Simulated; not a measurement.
**Trial structure types under relaxation**

Theory: DFT PBEsol, scalar-relativistic, plane waves, PAW. Settings: cutoff 420 eV, Γ-centred meshes no coarser than 0.19 Å⁻¹ for metals and 0.3 Å⁻¹ for insulators (2π included), Gaussian smearing.

Each formula is placed on the named type at a guessed volume, then cell and atoms relax at zero pressure without lowering the symmetry. Keeping the type says nothing about stability against other structures or lower symmetry. Neighbours of unlike kind (in an element, all neighbours) are counted within 25 % of the shortest distance of their pair. The atoms listed around a site end at a clear gap in distance instead, so their number can differ.

(1) Be on the graphite type (P6_3/mmc, No. 194): does the type hold?

(2) Does TiVH4 keep the zircon type (I4_1/amd, No. 141), with Ti for Zr, V for Si, H for O?

(3) Does Be keep the simple hexagonal type (P6/mmm, No. 191)?

Results:

(1) No. It keeps the space group, but the neighbours change from Be 3 Be to Be 4 Be, with a = 3.610 Å, c = 3.647 Å. Be on Wyckoff site b (2 atoms of the primitive cell) has 2 Be at 1.82 Å and 3 Be at 2.08 Å; Be on Wyckoff site d (2 atoms of the primitive cell) has 3 Be at 2.08 Å.

(2) No. It keeps the space group, but the neighbours change from Ti 6 V; Ti 8 H; V 6 Ti; V 4 H; H 2 Ti; H 1 V to Ti 10 V; Ti 8 H; V 10 Ti; V 4 H; H 2 Ti; H 1 V, with a = 5.317 Å, c = 6.126 Å. Around Ti lie 8 H at 1.80–1.82 Å; V is coordinated by 4 H at 1.70 Å; H has 1 V at 1.70 Å, 1 H at 1.72 Å, 2 Ti at 1.80–1.82 Å and 1 H at 1.91 Å.

(3) Yes: a = 2.141 Å, c = 2.420 Å. Be is coordinated by 6 Be at 2.14 Å and 2 Be at 2.42 Å.

Cost: 3 timed runs behind this (PBEsol cell relaxation) took 12 to 93 s of wall time each, on one thread of Arm Neoverse V2 (where recorded). Launch command of the longest: `dft run input.yaml --threads 1 --pin off --max-ram 2560MiB --backend cpu --events-out ev --progress --plain --runs-dir out`. Some hosts were shared, so the times are rough. The program was a development build.
